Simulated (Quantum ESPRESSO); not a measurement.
Pt2SeS: zone-centre phonons under several settings

```
Pt Se S
1.0
     4.41594    0.00000    0.00000
    -2.20797    3.82432    0.00000
     0.00000    0.00000    4.63674
Pt Se S
2 1 1
Direct
  0.33333 0.66667 0.00000
  0.66667 0.33333 0.00000
  0.00000 0.00000 0.00000
  0.00000 0.00000 0.50000
```

The cell was built by a generator and needn't be a form met in nature.

All runs used Quantum ESPRESSO 7.5; potentials PseudoDojo 0.4.1 SR LDA standard; k mesh 2 × 2 × 2, shifted; no spin polarisation; cutoff 1170 eV.

```csv
level,geometry,occupations,volume (Å³/atom),pressure (GPa),lowest optical mode without the field (cm⁻¹),highest optical mode without the field (cm⁻¹)
LDA,relaxed at 0 GPa,"fermi-dirac, width 0.05 eV",20.54,0.0,217i,218
LDA,relaxed at 5 GPa,"fermi-dirac, width 0.05 eV",19.73,5.0,232i,282
LDA,relaxed at 10 GPa,"smeared at first, fixed for the response",19.07,10.0,247i,333
LDA,relaxed at 20 GPa,"smeared at first, fixed for the response",18.04,20.1,271i,415
LDA,relaxed at 40 GPa,"smeared at first, fixed for the response",?,40.1,?,?
```

Question: What stands in the row left open?

Answer: Volume 16.60 Å³/atom; lowest optical mode without the field 308i cm⁻¹; highest optical mode without the field 540 cm⁻¹.

Values marked i are imaginary: the cell is unstable against those modes at that level, or the meshes are too thin.

Caveats: all runs use coarse meshes; some modes are imaginary; the cell is more than 3 GPa from zero pressure, which shifts response properties (some runs); the mesh is thin for the phonons of a metal (some runs); the volume moved by over 15 % at a fixed basis, so the end points are rough (some runs).

For the row left open. Caveat: the k mesh is coarse (spacing up to 0.82 Å⁻¹), so the values aren't converged; some modes are imaginary; the volume moved by over 15 % at a fixed basis, so the end points are rough; the cell is more than 3 GPa from zero pressure, which shifts response properties.

Time and hardware: 5 timed runs behind this (LDA phonon) needed 2.5 to 3.2 min of wall time each (median 2.9 min), on 4 MPI ranks of Intel Xeon Platinum 8259CL (Skylake/Cascade Lake). The hosts were shared with other jobs, which can slow a run.
